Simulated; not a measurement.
input.yaml

```yaml
crystal:
  lattice:
    - [4.2920416892, 0.0, 0.0]
    - [-2.1460208446, 3.717017137, 0.0]
    - [0.0, 0.0, 2.6310215555]
  atoms:
    - { symbol: Os, position: [0.0, 0.0, 0.0] }
    - { symbol: Os, position: [0.3333333333, 0.6666666667, 0.5] }
    - { symbol: Os, position: [0.6666666667, 0.3333333333, 0.5] }
hamiltonian:
  xc: pbe
  pseudopotentials:
    kind: paw
    paw:
      Os: "pseudopotentials/Os.paw"
basis:
  ecutwfc: 420
  fft_grid_basis: typed
kpoints:
  mp_grid: { grid: [9, 9, 12], shift: [0, 0, 0] }
magnetization:
  spin_polarized: false
scf:
  occupations: { method: fermi_dirac, width: 0.1 }
relax:
  max_steps: 60
  f_tol: 0.01
  cell: {}
output:
  write_density: true
  write_potential: true
  elf: true
  volumetric_format: npy
```

Terminal output

```
Engine: dft, x86_64-unknown-linux-gnu
Pseudopotentials: kind: paw
Pseudopotential: Os, paw, valence charge 16, recommended cutoff 420 eV (normal) 
Functional definition: PBE
  parameter kappa = 0.804
  parameter beta = 0.06672455060314922
  exchange = pbe_x(kappa = kappa, mu = beta*pi^2/3)
  correlation = pbe_c(beta = beta)
Crystal: 3 atoms, lattice volume = 41.974 Å³
Basis set: ecut = 420 eV, 795 PW (Γ), exchange–correlation on 60×60×36 points (8 copies of the dense FFT grid, shifted against one another)
Bands: 29, of which v1, the nominal top of the filled ones, is band 24 counted from 1 (23 counted from 0)
Symmetry: 24 space group operations
Space group: P6/mmm (ITA 191), of the structure as read, at distance tolerance 3.5e-5 Å
k-points: 84 of 972
Non-local potential: Os, projectors of the file, l = 0: 3, l = 1: 2, l = 2: 2, l = 3: 1
PAW form: soft (Blöchl's): semilocal exchange-correlation on the pseudo side does not see the compensation charge
PAW one-centre angular grid: Os, 590 points (default); XC on 64 Gauss nodes
Initial density: superposition of atomic densities (neutral atoms: chi_scale 0, normalization atom), corrected by the library's trained network
Initial wavefunctions: pseudopotential atomic-orbital guess
Functional: x = pbe(κ = 0.804, μ = 0.2195149727645171), c = pbe(β = 0.06672455060314922)
SCF iter   1: F=—  HF=-34152.466483 eV  |F-HF|=—  |Δ(HF+E_count)|=         —  Δρ=1.11e-2  dr2=2.01e-2  ethr=1.77e-3  ⟨swp⟩=5.0  Hψ=8515  notcnv=0
SCF iter   2: F=—  HF=-34152.467417 eV  |F-HF|=—  |Δ(HF+E_count)|=   9.34e-4  Δρ=6.24e-3  dr2=6.51e-3  ethr=4.18e-5  ⟨swp⟩=1.4  Hψ=3209  notcnv=0
SCF iter   3: F=—  HF=-34152.468070 eV  |F-HF|=—  |Δ(HF+E_count)|=   6.54e-4  Δρ=3.37e-4  dr2=2.13e-5  ethr=1.36e-5  ⟨swp⟩=2.1  Hψ=3536  notcnv=0
SCF iter   4: F=—  HF=-34152.468045 eV  |F-HF|=—  |Δ(HF+E_count)|=   2.57e-5  Δρ=8.20e-5  dr2=2.19e-6  ethr=4.44e-8  ⟨swp⟩=2.6  Hψ=4847  notcnv=0
iter 5 did not close the SCF: its close was put off for the readings that it lacked (scf_convergence_deferred on its scf_iter line)
SCF iter   5: F=-34152.468044 eV  HF=-34152.468044 eV  |F-HF|=2.04e-8  |Δ(HF+E_count)|=   4.91e-7  Δρ=1.30e-5  dr2=1.75e-8  ethr=4.56e-9  ⟨swp⟩=2.1  Hψ=3526  notcnv=0
SCF iter   6: F=-34152.468044 eV  HF=-34152.468044 eV  |F-HF|=2.98e-10  |Δ(HF+E_count)|=   2.27e-8  Δρ=2.11e-6  dr2=8.62e-10  ethr=3.65e-11  ⟨swp⟩=4.8  Hψ=12849  notcnv=0
SCF 1 converged in 6 iterations: F = -34152.468044 eV  dr2 = 8.62e-10
relax step   1: F+E_penalty+E_count = -34152.46804428 eV  Δ(F+E_penalty+E_count) = +0.000e0 eV  max|allowed force component| = 7.710e-17 eV/Å  Δτ_max = 0.0000 Å  P = +19.350 GPa  Ω = 41.974 Å³  (6 SCF iters, dr2 threshold 1.00e-7 eV, accepted)
...
SCF converged after 6 iterations
Free energy (F): -34152.619186 eV
Harris-Foulkes:  -34152.619186 eV  (|F-HF|=7.28e-12)
Internal energy: -34152.532371 eV  (E = F + TS)
E sigma→0 (E₀):  -34152.575779 eV
Entropy (-TS):   -0.086815 eV (-28.938 meV/atom)
Fermi energy:    24.755745 eV
--- Per-component energies (eV) ---
  E_band       = -256.458108
  E_kinetic    = 1684.520374
  E_local      = -2521.474034  (includes V_loc(G=0)·N_el)
  E_nonlocal   = -5.718941
  E_hartree    = 1032.708275
  E_xc         = -799.199288
  E_vxc        = -850.916496  (∫ρ·V_xc dr)
  E_paw        = -27035.269825  (= ΣΔE_a)
  E_vpaw       = -628.285364  (= ΣTr[D̂ρ^β])
  E_aug_tail   = -0.000198  (compensation charges beyond the density's cutoff)
  E_ewald      = -6508.098735
  E_smearing   = -0.086815  (= −TS)
  E_closure    = 0.000000  (closes the sum)
  Σ components = -34152.619186   (vs F -34152.619186, Δ=0.00e0)
--- Forces (eV/Å), atoms counted from 1 ---
  atom   1  Os     0.00000000    -0.00000000     0.00000000
  atom   2  Os     0.00000000     0.00000000    -0.00000000
  atom   3  Os    -0.00000000    -0.00000000     0.00000000
  max |Σ_I F_I| component: 4.63e-18 eV/Å
--- Stress (GPa, compression-positive) ---
       -0.027195      -0.000000       0.000000
       -0.000000      -0.027195       0.000000
        0.000000       0.000000      -0.024774
  P = ⅓ Tr σ = -0.0264 GPa (-0.264 kbar)
--- Band table (eV; the first three rows and the last of 84) ---
  k-point 0: bands = ["-61.9463", "-61.8723", "-61.7778", "-21.7453", "-21.7453", "-21.4450", "-21.4450", "-21.1527", "-20.9192", "-20.8881", "-20.8202", "-20.8202", "14.0269", "17.8707", "20.4648", "20.6556", "20.6556", "20.6914", "20.6914", "21.4951", "22.3912", "22.3912", "23.1924", "23.1924", "23.2537", "23.2537", "27.0716", "27.0716", "31.6072"]
  k-point 1: bands = ["-61.9431", "-61.8714", "-61.7758", "-21.7410", "-21.7410", "-21.4352", "-21.4352", "-21.1864", "-20.9607", "-20.9229", "-20.8234", "-20.8234", "14.2323", "18.0956", "20.3986", "20.3986", "20.5065", "20.5065", "20.7903", "21.7159", "22.2341", "22.2341", "23.2683", "23.2683", "23.5660", "23.5660", "26.9416", "26.9416", "31.4560"]
  k-point 2: bands = ["-61.9340", "-61.8692", "-61.7704", "-21.7295", "-21.7295", "-21.4077", "-21.4077", "-21.2769", "-21.0736", "-21.0172", "-20.8329", "-20.8329", "14.8158", "18.7041", "19.7746", "19.7746", "20.0542", "20.0542", "21.7423", "22.1465", "22.1465", "22.3835", "23.2307", "23.2307", "24.1860", "24.1860", "26.6910", "26.6910", "31.0246"]
  k-point 83: bands = ["-61.8699", "-61.8177", "-61.8177", "-21.9189", "-21.5930", "-21.5930", "-21.3951", "-21.2913", "-21.2913", "-21.1884", "-21.1884", "-20.7859", "17.3337", "19.0036", "19.0036", "19.2960", "20.0038", "20.0038", "21.1818", "21.1818", "22.2488", "22.2488", "23.9135", "26.0628", "26.3118", "27.2665", "27.4869", "27.4869", "30.2846"]
--- Relaxed structure (5 steps of the walk, 5 accepted, 1 SCFs on fresh bases) ---
  F+E_penalty+E_count = -34152.61918594 eV   max|allowed force component| = 4.703e-17 eV/Å   (the final SCF, on the basis selected at the relaxed cell)
  cell:  # Å, volume = 44.0567 Å³
    - [4.3238447584456425, 2.6959088200679076e-33, -7.928460414571175e-35]
    - [-2.1619223792228213, 3.7445594028341156, -3.723325858422205e-34]
    - [-4.86014623413652e-35, -2.916087740481912e-34, 2.721078162759464]
  atoms:
    - { symbol: Os, position: [-3.752756246919622e-34, -5.4800350157048775e-34, 0.0] }
    - { symbol: Os, position: [0.3333333333333333, 0.6666666666666666, 0.5] }
    - { symbol: Os, position: [0.6666666666666666, 0.3333333333333333, 0.5] }
```

Command:

```sh
dft run input.yaml --threads 1 --pin off --max-ram 3584MiB --backend cpu --events-out ev --progress --plain --runs-dir out
```

On 1 thread of Intel(R) Xeon(R) Platinum 8259CL CPU @ 2.50GHz (Skylake/Cascade Lake) (shared host) this took about 48 s of wall time and 44 s of CPU time.
